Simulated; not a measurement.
The cell below belongs to a search over invented structures; it isn't taken from experiment.

Input and command of a plane-wave DFT calculation:

```yaml
crystal:
  lattice:
    - [3.11847238, 1.80045087, 7.39616646]
    - [-3.11847238, 1.80045087, 7.39616646]
    - [0.0, -3.60090174, 7.39616646]
  atoms:
    - { symbol: Ta, position: [0.5, 0.5, 0.0] }
    - { symbol: Ta, position: [0.0, 0.5, 0.5] }
    - { symbol: Ta, position: [0.5, 0.0, 0.5] }
    - { symbol: Bi, position: [0.74711847, 0.74711847, 0.74711847] }
    - { symbol: Bi, position: [0.25288153, 0.25288153, 0.25288153] }
    - { symbol: I, position: [0.08912218, 0.08912218, 0.08912218] }
    - { symbol: I, position: [0.91087782, 0.91087782, 0.91087782] }
    - { symbol: I, position: [0.5, 0.5, 0.5] }
basis:
  ecutwfc: 420
kpoints:
  mp_grid: { grid: [2, 2, 2] }
hamiltonian:
  xc: pbe
scf:
  occupations: { method: gaussian, width: 0.15 }
  lower_state_search: "off"
output:
  forces: true
  stress: true
  eigenvalues: true
relax:
  adjacent_minimum: "off"
  f_tol: 0.08
  max_steps: 16
  cell: { stress_tol: 0.8 }
```

```bash
dft run input.yaml --threads 1 --pin off --max-ram 2560MiB --backend cpu --events-out ev --progress --plain --runs-dir out
```

Processor: Intel(R) Xeon(R) Platinum 8259CL CPU @ 2.50GHz (Skylake/Cascade Lake), 1 thread, on a host shared with other jobs.

Task: How long does it run, and how much memory does it take?

Result: About 63 s, peak memory 0.7 GiB. It solves 72 bands at 4 k points (after reduction by symmetry) with about 4745 plane waves (on the last cell), in 70 SCF iterations over 10 ionic steps.
